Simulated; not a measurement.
O started in the widest void in zincblende AlP, 65 atoms, charge 0

These are results of an electronic-structure code, DFT, PBEsol, PAW, plane waves, not measurements.

Input file:

```yaml
crystal:
  lattice:
    - [10.940000, 0.000000, 0.000000]
    - [0.000000, 10.940000, 0.000000]
    - [0.000000, 0.000000, 10.940000]
  atoms:
    - { symbol: Al, position: [0.999574, 0.000347, 0.998363] }
    - { symbol: Al, position: [0.998596, 0.999345, 0.500706] }
    - { symbol: Al, position: [0.997526, 0.501256, 0.001054] }
    - { symbol: Al, position: [0.001408, 0.498693, 0.498962] }
    - { symbol: Al, position: [0.501146, 0.000452, 0.998309] }
    - { symbol: Al, position: [0.500366, 0.001449, 0.499451] }
    - { symbol: Al, position: [0.504129, 0.502534, 0.001661] }
    - { symbol: Al, position: [0.498967, 0.500636, 0.499278] }
    - { symbol: Al, position: [0.250643, 0.249117, 0.000629] }
    - { symbol: Al, position: [0.248086, 0.249272, 0.500527] }
    - { symbol: Al, position: [0.250578, 0.749780, 0.996566] }
    - { symbol: Al, position: [0.248414, 0.745993, 0.497288] }
    - { symbol: Al, position: [0.749725, 0.251161, 0.998764] }
    - { symbol: Al, position: [0.751228, 0.250419, 0.499035] }
    - { symbol: Al, position: [0.746227, 0.751509, 0.999790] }
    - { symbol: Al, position: [0.751920, 0.750123, 0.499578] }
    - { symbol: Al, position: [0.250040, 0.003410, 0.250715] }
    - { symbol: Al, position: [0.251525, 0.999502, 0.749180] }
    - { symbol: Al, position: [0.247280, 0.499336, 0.249300] }
    - { symbol: Al, position: [0.251026, 0.501057, 0.747675] }
    - { symbol: Al, position: [0.748246, 0.000669, 0.248406] }
    - { symbol: Al, position: [0.751342, 0.000190, 0.753027] }
    - { symbol: Al, position: [0.749332, 0.506069, 0.251975] }
    - { symbol: Al, position: [0.749148, 0.502986, 0.748047] }
    - { symbol: Al, position: [0.997333, 0.253071, 0.251564] }
    - { symbol: Al, position: [0.001436, 0.249257, 0.745789] }
    - { symbol: Al, position: [0.999325, 0.750639, 0.246080] }
    - { symbol: Al, position: [0.998427, 0.753135, 0.749306] }
    - { symbol: Al, position: [0.501514, 0.251306, 0.249145] }
    - { symbol: Al, position: [0.501271, 0.250249, 0.747223] }
    - { symbol: Al, position: [0.496587, 0.746588, 0.249765] }
    - { symbol: Al, position: [0.497639, 0.748364, 0.753259] }
    - { symbol: P, position: [0.123050, 0.127774, 0.123654] }
    - { symbol: P, position: [0.122947, 0.125879, 0.623232] }
    - { symbol: P, position: [0.124088, 0.625392, 0.125852] }
    - { symbol: P, position: [0.127809, 0.625802, 0.623281] }
    - { symbol: P, position: [0.625869, 0.123503, 0.123158] }
    - { symbol: P, position: [0.623474, 0.124349, 0.628424] }
    - { symbol: P, position: [0.626063, 0.627365, 0.125027] }
    - { symbol: P, position: [0.624611, 0.624348, 0.627310] }
    - { symbol: P, position: [0.372945, 0.375537, 0.119770] }
    - { symbol: P, position: [0.372444, 0.375167, 0.625021] }
    - { symbol: P, position: [0.372701, 0.874821, 0.123468] }
    - { symbol: P, position: [0.376167, 0.875545, 0.626285] }
    - { symbol: P, position: [0.876301, 0.373209, 0.121726] }
    - { symbol: P, position: [0.873958, 0.377752, 0.625178] }
    - { symbol: P, position: [0.873216, 0.870167, 0.126899] }
    - { symbol: P, position: [0.873472, 0.873163, 0.625427] }
    - { symbol: P, position: [0.373306, 0.125412, 0.378256] }
    - { symbol: P, position: [0.376493, 0.126020, 0.873308] }
    - { symbol: P, position: [0.371358, 0.622390, 0.374584] }
    - { symbol: P, position: [0.372869, 0.623537, 0.876573] }
    - { symbol: P, position: [0.873463, 0.124026, 0.376344] }
    - { symbol: P, position: [0.872520, 0.125355, 0.874702] }
    - { symbol: P, position: [0.873987, 0.623560, 0.375483] }
    - { symbol: P, position: [0.874340, 0.627689, 0.874647] }
    - { symbol: P, position: [0.126577, 0.376387, 0.372424] }
    - { symbol: P, position: [0.122519, 0.373661, 0.875396] }
    - { symbol: P, position: [0.123871, 0.874961, 0.373581] }
    - { symbol: P, position: [0.128411, 0.874077, 0.875572] }
    - { symbol: P, position: [0.622607, 0.375165, 0.373494] }
    - { symbol: P, position: [0.625418, 0.374141, 0.872093] }
    - { symbol: P, position: [0.625290, 0.871931, 0.377750] }
    - { symbol: P, position: [0.627495, 0.874041, 0.877654] }
    - { symbol: O, position: [0.374612, 0.374820, 0.374049] }
  symmetry: { detect: false }
kpoints:
  mp_grid: { grid: [1, 1, 1], shift: [0.25, 0.25, 0.25] }
hamiltonian:
  xc: pbesol
scf:
  occupations: { method: fermi_dirac, width: 0.01 }
relax:
  f_tol: 0.03
  max_steps: 80
  escape_saddle: false
  adjacent_minimum: "off"
output:
  forces: true
  eigenvalues: true
  populations: true
```

Launch command:

```sh
dft run in.yaml --threads 8 --pin off --max-ram 15200MiB --runs-dir r --events-out ev --progress --plain
```

Output (machine lines and repeated set-up lines are left out; […] marks rows cut from tables):

```
Pseudopotentials: kind: paw
Functional definition: PBEsol
  exchange = pbesol_x
  correlation = pbesol_c
Crystal: 65 atoms, lattice volume = 1309.339 Å³
Basis set: ecut = 420 eV, 25677 PW (Γ), exchange–correlation on 150×150×150 points (8 copies of the dense FFT grid, shifted against one another)
Bands: 196, of which v1, the nominal top of the filled ones, is band 131 counted from 1 (130 counted from 0)
Symmetry: 1 space group operations
k-points: 1
Non-local potential: Al, projectors of the file, l = 0: 2, l = 1: 2, l = 2: 1
Non-local potential: P, projectors of the file, l = 0: 2, l = 1: 2, l = 2: 2
Non-local potential: O, projectors of the file, l = 0: 2, l = 1: 2, l = 2: 1
PAW form: soft (Blöchl's): semilocal exchange-correlation on the pseudo side does not see the compensation charge
PAW frozen core: Al, regenerated for the run's functional, and the local potential with it (the file was generated under x = pbe(κ = 0.804, μ = 0.2195149727645171), c = pbe(β = 0.06672455060314922))
PAW frozen core: P, regenerated for the run's functional, and the local potential with it (the file was generated under x = pbe(κ = 0.804, μ = 0.2195149727645171), c = pbe(β = 0.06672455060314922))
PAW frozen core: O, regenerated for the run's functional, and the local potential with it (the file was generated under x = pbe(κ = 0.804, μ = 0.2195149727645171), c = pbe(β = 0.06672455060314922))
[…]
Initial density: superposition of atomic densities (neutral atoms: chi_scale 0, normalization atom), corrected by the library's trained network
Initial wavefunctions: pseudopotential atomic-orbital guess
Functional: x = pbesol(κ = 0.804, μ = 0.12345679012345678), c = pbesol(β = 0.046)
SCF iter   1: F=—  HF=-41060.131640 eV  |F-HF|=—  |Δ(HF+E_count)|=         —  Δρ=1.17e-2  dr2=3.10e0  ethr=1.77e-3  ⟨swp⟩=8.0  Hψ=1055  notcnv=0  defer=38
[…]
SCF iter   2: F=—  HF=-41059.847109 eV  |F-HF|=—  |Δ(HF+E_count)|=   2.85e-1  Δρ=7.19e-3  dr2=9.70e-1  ethr=1.18e-3  ⟨swp⟩=2.0  Hψ=229  notcnv=0  defer=41
[…]
SCF 1 converged in 11 iterations: F = -41059.735836 eV  dr2 = 5.90e-6
[…]
relax step   1: F+E_penalty+E_count = -41059.73583646 eV  Δ(F+E_penalty+E_count) = +0.000e0 eV  max|allowed force component| = 1.118e0 eV/Å  Δτ_max = 0.0000 Å  (11 SCF iters, dr2 threshold 2.25e-5 eV, accepted)
Initial density: handed on by an earlier stage of this run
Initial wavefunctions: those handed on with the density
[…]
[…]
relax step   2: F+E_penalty+E_count = -41060.84209714 eV  Δ(F+E_penalty+E_count) = -1.106e0 eV  max|allowed force component| = 8.524e-1 eV/Å  Δτ_max = 0.1216 Å  (8 SCF iters, dr2 threshold 7.81e-5 eV, accepted)
[…]
relax step   3: F+E_penalty+E_count = -41061.59844542 eV  Δ(F+E_penalty+E_count) = -7.563e-1 eV  max|allowed force component| = 6.047e-1 eV/Å  Δτ_max = 0.1949 Å  (8 SCF iters, dr2 threshold 4.54e-5 eV, accepted)
[…]
relax step   4: F+E_penalty+E_count = -41061.88782635 eV  Δ(F+E_penalty+E_count) = -2.894e-1 eV  max|allowed force component| = 8.754e-1 eV/Å  Δτ_max = 0.1962 Å  (7 SCF iters, dr2 threshold 1.00e-4 eV, accepted)
[…]
preconditioner: auto → Kerker (q_TF=auto, 2.087 Å⁻¹)  [metal: Δε(μ)=0.008 eV  Ē_g=8.384 eV  σ=0.010 eV  W_gap=0.20  n_scr=202 (ndim 8)  ℏωp=16.5 eV  f_vac=0.000  D(μ)=96.09/eV (n_scr^D=1044)]
relax step   5: F+E_penalty+E_count = -41062.02571380 eV  Δ(F+E_penalty+E_count) = -1.379e-1 eV  max|allowed force component| = 2.294e-1 eV/Å  Δτ_max = 0.1024 Å  (6 SCF iters, dr2 threshold 1.00e-4 eV, accepted)
preconditioner: auto → Resta (q_TF=auto, 2.087 Å⁻¹)  ε∞=4.9  [insulator: Δε(μ)=0.043 eV  Ē_g=8.380 eV  σ=0.010 eV  W_gap=0.79  n_scr=202 (ndim 8)  ℏωp=16.5 eV  f_vac=0.000  D(μ)=37.94/eV (n_scr^D=250)  ε∞_Penn≈4.9]
preconditioner: auto → Kerker (q_TF=auto, 2.087 Å⁻¹)  [metal: Δε(μ)=0.006 eV  Ē_g=8.380 eV  σ=0.010 eV  W_gap=0.15  n_scr=202 (ndim 8)  ℏωp=16.5 eV  f_vac=0.000  D(μ)=97.77/eV (n_scr^D=1044)]
  greatest PAW one-centre occupation: 0.865 electrons in one spin orbital (limit 2), on the O atom at site 64 (counted from 0), in its partial waves of l = 0
relax step   6: F+E_penalty+E_count = -41062.02688184 eV  Δ(F+E_penalty+E_count) = -1.168e-3 eV  max|allowed force component| = 1.327e-1 eV/Å  Δτ_max = 0.0538 Å  (8 SCF iters, dr2 threshold 3.62e-6 eV, accepted)
[…]
preconditioner: auto → Kerker (q_TF=auto, 2.087 Å⁻¹)  [metal: Δε(μ)=0.019 eV  Ē_g=8.380 eV  σ=0.010 eV  W_gap=0.45  n_scr=202 (ndim 8)  ℏωp=16.5 eV  f_vac=0.000  D(μ)=80.12/eV (n_scr^D=798)]
[…]
SCF 7 converged in 8 iterations: F = -41062.045187 eV  dr2 = 3.27e-7
relax step   7: F+E_penalty+E_count = -41062.04518653 eV  Δ(F+E_penalty+E_count) = -1.830e-2 eV  max|allowed force component| = 3.458e-2 eV/Å  Δτ_max = 0.0403 Å  (8 SCF iters, dr2 threshold 1.21e-6 eV, accepted)
[…]
preconditioner: auto → Kerker (q_TF=auto, 2.087 Å⁻¹)  [metal: Δε(μ)=0.003 eV  Ē_g=8.377 eV  σ=0.010 eV  W_gap=0.06  n_scr=202 (ndim 8)  ℏωp=16.5 eV  f_vac=0.000  D(μ)=99.58/eV (n_scr^D=1140)]
[…]
SCF iter   6: F=—  HF=-41062.046026 eV  |F-HF|=—  |Δ(HF+E_count)|=   3.77e-7  Δρ=3.05e-6  dr2=5.40e-7  ethr=1.18e-9  ⟨swp⟩=2.0  Hψ=269  notcnv=0  defer=57
SCF iter   7: F=-41062.046026 eV  HF=-41062.046026 eV  |F-HF|=4.79e-8  |Δ(HF+E_count)|=   8.47e-8  Δρ=1.19e-6  dr2=5.93e-8  ethr=3.82e-11  ⟨swp⟩=11.0  Hψ=1168  notcnv=0
SCF 8 converged in 7 iterations: F = -41062.046026 eV  dr2 = 5.93e-8
relax step   8: F+E_penalty+E_count = -41062.04602616 eV  Δ(F+E_penalty+E_count) = -8.396e-4 eV  max|allowed force component| = 2.064e-2 eV/Å  Δτ_max = 0.0066 Å  (7 SCF iters, accepted)
SCF converged after 7 iterations
Free energy (F): -41062.046026 eV
Harris-Foulkes:  -41062.046026 eV  (|F-HF|=4.79e-8)
Internal energy: -41062.018379 eV  (E = F + TS)
E sigma→0 (E₀):  -41062.032202 eV
Entropy (-TS):   -0.027648 eV (-0.425 meV/atom)
Fermi energy:    4.953192 eV
--- Per-component energies (eV) ---
  E_band       = 112.661454
  E_kinetic    = 3171.423925
  E_local      = -3349.120008  (includes V_loc(G=0)·N_el)
  E_nonlocal   = 1483.353463
  E_hartree    = 1090.062502
  E_xc         = -3288.037328
  E_vxc        = -2971.339468  (∫ρ·V_xc dr)
  E_paw        = -32442.669436  (= ΣΔE_a)
  E_vpaw       = -401.780826  (= ΣTr[D̂ρ^β])
  E_aug_tail   = 0.002503  (compensation charges beyond the density's cutoff)
  E_ewald      = -7729.156809
  E_core_change = 2.122811  (= ΣΔE_core)
  E_smearing   = -0.027648  (= −TS)
  E_closure    = 0.000000  (closes the sum)
  Σ components = -41062.046026   (vs F -41062.046026, Δ=0.00e0)
--- Forces (eV/Å), atoms counted from 1 ---
  atom   1  Al     0.00196430     0.00397470     0.00222059
  atom   2  Al     0.00249586     0.00657333    -0.00516306
  atom   3  Al     0.00286248    -0.00302330     0.00472792
  atom   4  Al    -0.00190167     0.00227158    -0.00073009
  atom   5  Al    -0.00407046     0.00539855     0.00371456
  atom   6  Al    -0.00014707    -0.00142291     0.00184678
  atom   7  Al    -0.00050671     0.00299231    -0.00425083
  atom   8  Al     0.00676774     0.00724079     0.00584137
  atom   9  Al    -0.00092132    -0.00281955     0.00283951
  atom  10  Al     0.01053717     0.00925934    -0.00774211
  atom  11  Al     0.00304106     0.00022153     0.00053531
  atom  12  Al     0.00048494    -0.00154583    -0.00372081
  atom  13  Al     0.00113864     0.00179569    -0.00028989
  atom  14  Al     0.00189322    -0.00234427    -0.00219857
  atom  15  Al    -0.00122727    -0.00392561     0.00080563
  atom  16  Al     0.00047670    -0.00038294     0.00354778
  atom  17  Al     0.00001198     0.00353430    -0.00082243
  atom  18  Al     0.00418431     0.00241045     0.00173585
  atom  19  Al     0.01004780    -0.00367456     0.00671661
  atom  20  Al     0.00128655    -0.00017041    -0.00007922
  atom  21  Al     0.00133843     0.00102118     0.00462456
  atom  22  Al    -0.00295919     0.00067190    -0.00204071
  atom  23  Al     0.00131693     0.00026651    -0.00129544
  atom  24  Al     0.00035547     0.00449559     0.00134145
  atom  25  Al     0.00314548    -0.00181968    -0.00190726
  atom  26  Al    -0.00135339     0.00403303     0.00123225
  atom  27  Al    -0.00081878    -0.00251442     0.00445588
  atom  28  Al    -0.00047471    -0.00325307    -0.00013526
  atom  29  Al    -0.00486592     0.00665026     0.00602335
  atom  30  Al    -0.00311098    -0.00181806     0.00273343
  atom  31  Al    -0.00242012    -0.00024617    -0.00170190
  atom  32  Al     0.00344092    -0.00228517     0.00058338
  atom  33  P      0.00062108     0.00518758     0.00067930
  atom  34  P     -0.00062785    -0.00457297    -0.00082434
  atom  35  P     -0.00128784    -0.00068031    -0.00136188
  atom  36  P     -0.00145207    -0.00200862    -0.00161617
  atom  37  P     -0.00133838     0.00013341    -0.00164320
  atom  38  P     -0.00068942    -0.00294276    -0.00012556
  atom  39  P     -0.00084183     0.00036970    -0.00008534
  atom  40  P      0.00019221     0.00115428     0.00088352
  atom  41  P     -0.00617366    -0.00246090     0.00623084
  atom  42  P     -0.00461605    -0.00150151     0.00123764
  atom  43  P      0.00042835     0.00041245    -0.00047776
  atom  44  P     -0.00250083     0.00372523    -0.00162593
  atom  45  P      0.00597899     0.00039419    -0.00118124
  atom  46  P      0.00287134    -0.00476668    -0.00180404
  atom  47  P     -0.00079086     0.00095575    -0.00047927
  atom  48  P     -0.00508883    -0.00447800     0.00424862
  atom  49  P     -0.00797070     0.00624364    -0.00084457
  atom  50  P      0.00270299    -0.00131870    -0.00025107
  atom  51  P     -0.00403160     0.00282700     0.00004053
  atom  52  P     -0.00267295    -0.00355905     0.00181235
  atom  53  P      0.00193644    -0.00175743     0.00271248
  atom  54  P      0.00094699     0.00244110     0.00345851
  atom  55  P      0.00428509    -0.00253089    -0.00550207
  atom  56  P     -0.00331810     0.00609414    -0.00547491
  atom  57  P      0.00555491    -0.00464211    -0.00111693
  atom  58  P     -0.00223512    -0.00032569     0.00332635
  atom  59  P     -0.00012675     0.00152485     0.00169174
  atom  60  P      0.00053003    -0.00058078     0.00089389
  atom  61  P      0.00082713     0.00046406     0.00176963
  atom  62  P     -0.00249252    -0.00415094     0.00083724
  atom  63  P     -0.00015770     0.00130281    -0.00364154
  atom  64  P      0.00477921    -0.00185699    -0.00525882
  atom  65  O     -0.01521168    -0.02063935    -0.01994334
  max |Σ_I F_I| component: 4.24e-5 eV/Å
--- Band table (eV) ---
  k-point 0: bands = ["-13.7831", "-6.3215", "-5.9234", "-5.9230", "-5.8218", "-5.5310", "-5.5308", "-5.4137", "-5.2107", "-5.1300", "-5.1295", "-5.0452", "-4.8973", "-4.8965", "-4.8899", "-4.8399", "-4.8394", "-4.8036", "-4.8027", "-4.7607", "-4.6370", "-4.4994", "-4.4944", "-4.4941", "-4.3486", "-4.3480", "-4.3021", "-4.2723", "-4.2717", "-4.2261", "-4.2139", "-4.2126", "-4.1476", "-0.9686", "-0 …
--- Relaxed structure (8 steps of the walk, 8 accepted, 0 SCFs on fresh bases) ---
  F+E_penalty+E_count = -41062.04602616 eV   max|allowed force component| = 2.064e-2 eV/Å
  atoms:
    - { symbol: Al, position: [0.9994883004375416, 0.00011253293476453649, 0.999650094351608] }
    - { symbol: Al, position: [1.0021914305406865, 1.002783781585353, 0.5020367008278814] }
    - { symbol: Al, position: [1.002113548571215, 0.5024459915571944, 0.0021670263738575203] }
    - { symbol: Al, position: [-0.00539047699561354, 0.5025460930506711, 0.5021305701208073] }
    - { symbol: Al, position: [0.5017904402765064, 0.0026733930601886297, 1.00211209294927] }
    - { symbol: Al, position: [0.5019395057984183, -0.004764739566338399, 0.502153062364409] }
    - { symbol: Al, position: [0.5020357837292047, 0.5026766850016914, -0.005294478348632532] }
    - { symbol: Al, position: [0.47962608752434754, 0.4802689583040578, 0.4797851922758962] }
    - { symbol: Al, position: [0.24711641061785553, 0.24774956514842467, -0.005056976259050234] }
    - { symbol: Al, position: [0.2726424135202612, 0.27333981262062207, 0.4776511276045995] }
    - { symbol: Al, position: [0.2488741296327195, 0.7472718300179544, 1.0024043078793639] }
    - { symbol: Al, position: [0.24768029298397018, 0.7545433960605207, 0.5014605870626047] }
    - { symbol: Al, position: [0.7466309575583815, 0.24959265254068982, 1.0024014916781663] }
    - { symbol: Al, position: [0.753908691079434, 0.2483081785331105, 0.5014531804646238] }
    - { symbol: Al, position: [0.750163838631954, 0.7507874448544337, 0.9990322353130978] }
    - { symbol: Al, position: [0.7457705518019739, 0.7464311122830162, 0.503065231192691] }
    - { symbol: Al, position: [0.2472140480928168, -0.004541329052196536, 0.24725573977408744] }
    - { symbol: Al, position: [0.2487540754643571, 1.0029960100252528, 0.7466504851703968] }
    - { symbol: Al, position: [0.27287177510032473, 0.4778342985328595, 0.27313595072891433] }
    - { symbol: Al, position: [0.24769284574678824, 0.5019450137469819, 0.7540552557944463] }
    - { symbol: Al, position: [0.7465826933351235, 0.003003575349330213, 0.2491651330369399] }
    - { symbol: Al, position: [0.7501657967948644, -0.000499798607732039, 0.7502447322674567] }
    - { symbol: Al, position: [0.7539434214703402, 0.5019545919958598, 0.24774954644819877] }
    - { symbol: Al, position: [0.7457661257751863, 0.5035727134969975, 0.7458461606983569] }
    - { symbol: Al, position: [0.9948188135178003, 0.24785062583394285, 0.24727056419138546] }
    - { symbol: Al, position: [0.0024100060805738823, 0.2494486096940789, 0.7466452425835508] }
    - { symbol: Al, position: [1.0024232861745825, 0.7471950400016711, 0.24913487523422603] }
    - { symbol: Al, position: [0.9988763834502232, 0.7507955424499713, 0.750259586860253] }
    - { symbol: Al, position: [0.4769934505483967, 0.273728493346284, 0.27327944326876485] }
    - { symbol: Al, position: [0.5013268672948051, 0.24828211386685792, 0.7540780945779222] }
    - { symbol: Al, position: [0.5013170099082753, 0.7546125260455638, 0.24772118260152717] }
    - { symbol: Al, position: [0.5029193261339192, 0.7464091722756605, 0.7458383619012813] }
    - { symbol: P, position: [0.1244122678197317, 0.12501519868862496, 0.12455168516360172] }
    - { symbol: P, position: [0.13175558672904367, 0.13236354993907093, 0.6169951799309448] }
    - { symbol: P, position: [0.13162779310294753, 0.6177262498323979, 0.13155099947976392] }
    - { symbol: P, position: [0.12421558729383841, 0.6254806370827193, 0.6249644148052637] }
    - { symbol: P, position: [0.617199522492669, 0.13210172193992153, 0.1314716347938184] }
    - { symbol: P, position: [0.6248713528733876, 0.12484176101014015, 0.6249610387519907] }
    - { symbol: P, position: [0.6248977655212633, 0.6255140168412301, 0.12430171688706032] }
    - { symbol: P, position: [0.6150613010163857, 0.6156720662169426, 0.6150808929320916] }
    - { symbol: P, position: [0.3745639881210214, 0.37509091715498416, 0.10875495124031134] }
    - { symbol: P, position: [0.3740612449595065, 0.3746123030175273, 0.6388796328184526] }
    - { symbol: P, position: [0.37463949845483463, 0.8752212351012697, 0.12161259293101451] }
    - { symbol: P, position: [0.37463877664541706, 0.8744563909727944, 0.6277209135765585] }
    - { symbol: P, position: [0.8745713859588742, 0.37527865800885984, 0.12163629372206647] }
    - { symbol: P, position: [0.8738368914231858, 0.3752792256276429, 0.6277220596124073] }
    - { symbol: P, position: [0.8745954139764155, 0.8751551348023129, 0.12493238316807012] }
    - { symbol: P, position: [0.8742382459397793, 0.8748392524741957, 0.6238993754351247] }
    - { symbol: P, position: [0.3746302103607976, 0.10940157982076387, 0.37447167071871795] }
    - { symbol: P, position: [0.3745815155662219, 0.12218407122753693, 0.8746296805646084] }
    - { symbol: P, position: [0.37400257726212605, 0.6394244104930465, 0.37397388141258275] }
    - { symbol: P, position: [0.3746878729297084, 0.6282850925622863, 0.8738944261833486] }
    - { symbol: P, position: [0.8746274788736067, 0.12224233410399475, 0.3747397278443792] }
    - { symbol: P, position: [0.8746157198473354, 0.12537830752721998, 0.8745664332455709] }
    - { symbol: P, position: [0.8738276814429895, 0.6282283247181996, 0.37479856586733695] }
    - { symbol: P, position: [0.874185146114199, 0.624483614495376, 0.8742687757051361] }
    - { symbol: P, position: [0.10880413347329235, 0.37517775107683576, 0.3744935611455678] }
    - { symbol: P, position: [0.12160559331750756, 0.3752404164814782, 0.874611745154336] }
    - { symbol: P, position: [0.12163991007956577, 0.8752326713075197, 0.374736283039997] }
    - { symbol: P, position: [0.12476679173456044, 0.875224729932256, 0.8745989639543102] }
    - { symbol: P, position: [0.6388021267917664, 0.3745264710867492, 0.373933025820738] }
    - { symbol: P, position: [0.6276467628481507, 0.37532429711128035, 0.8738891616035256] }
    - { symbol: P, position: [0.6275832746088771, 0.8744627539136723, 0.3747802444642309] }
    - { symbol: P, position: [0.6239124384064345, 0.8747609362903508, 0.8742409375088118] }
    - { symbol: O, position: [0.37449131341732383, 0.3752800321530601, 0.37489434952935696] }
--- Löwdin populations: 65 sites ---
  site symbol       q [e]
     0     Al      2.6275
     1     Al      2.6346
[…]
    63      P      5.3040
    64      O      6.8152
  spilling = 0.007575 (of n_electrons = 262.000000)
```

Total energies depend on the potentials used, so only differences within one code and one set of settings carry meaning.

One k point and one spin start were run, so the state needn't be the lowest, and an added charge can sit in a band of the host.

Time: 68 s of wall time on 8 threads of a Platinum 8259CL processor, on a host shared with other runs; peak host memory 1.9 GiB.
